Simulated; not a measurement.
Computed with DFT PBE, scalar-relativistic, plane waves, PAW. All cells share a 420 eV cutoff and Γ-centred k meshes spaced about 0.3 Å⁻¹ or finer (0.25 for metals, 2π included). No spin polarisation in the final relaxations.

Temperature and zero-point effects are left out. All come from trial cells, and lower structures may exist.

Problem. Which of these relaxed structures of Na3GeBH2 is the lowest in energy?
1.

```
CELL_PARAMETERS angstrom
6.61977 0.00000 0.00000
-3.30988 5.73289 0.00000
0.00000 0.00000 3.65640
ATOMIC_POSITIONS crystal
Na 0.50000 0.00000 0.50000
Na 0.00000 0.50000 0.50000
Na 0.50000 0.50000 0.50000
Ge 0.00000 0.00000 0.50000
B 0.00000 0.00000 0.00000
H 0.33333 0.66667 0.85429
H 0.66667 0.33333 0.14571
```

2.

```
CELL_PARAMETERS angstrom
4.09425 -3.64976 0.00000
4.09425 3.64976 0.00000
-3.15683 0.00000 4.03822
ATOMIC_POSITIONS crystal
Na 0.04503 0.48436 0.11387
Na 0.48436 0.04503 0.11387
Na 0.69911 0.69911 0.55256
Ge 0.41633 0.41633 0.77489
B 0.11090 0.11090 0.40541
H 0.02821 0.02821 0.10391
H 0.97302 0.97302 0.43748
```

3.

```
CELL_PARAMETERS angstrom
6.98602 0.00000 0.00000
-3.49301 6.05007 0.00000
0.00000 0.00000 3.72656
ATOMIC_POSITIONS crystal
Na 0.40966 0.00000 0.00000
Na 0.00000 0.40966 0.00000
Na 0.59034 0.59034 0.00000
Ge 0.00000 0.00000 0.50000
B 0.00000 0.00000 0.00000
H 0.33333 0.66667 0.00000
H 0.66667 0.33333 0.00000
```

Solution. 2. It has space group Cm (No. 8); the next, 3, with space group P-62m (No. 189), lies 261 meV/atom higher. Counting B, Ge or Na atoms around H (for each partner element, those within 1.25 times its shortest distance or 1.15 times the sum of covalent radii, where it is the nearest in units of that sum or under 1.3; a plus sign parts groups by distance over the sum of covalent radii; a slash parts the counts of unlike sites), the lowest has H 1+3/1+3+2 and the next has H 3.

The zero gap of Cm, P-62m may come from the functional, which often closes small gaps, or the cell may be a true semimetal. With hydrogen, zero-point motion can shift such differences by 10 meV/atom or more. The Cm cell has imaginary phonons, to 54i cm⁻¹ on its k mesh, which in a cell without a gap can be an artefact. Without a clear test, and held by symmetry: P-62m and P-3m1.

Some candidate types were left out of the draw beforehand, so a known form may be missing.

Run times: 6 of the runs behind this (inputs of 7 atoms; 1 unconverged or failed) lasted 31 s to 4.1 min of wall time each (median 79 s), on one thread of Intel Xeon at 2.7 GHz. Launch command: `dft run input.yaml --threads 1 --pin off --max-ram 2560MiB --backend cpu --events-out ev --progress --plain --runs-dir out`. The hosts were shared with other jobs. The program was a development build.
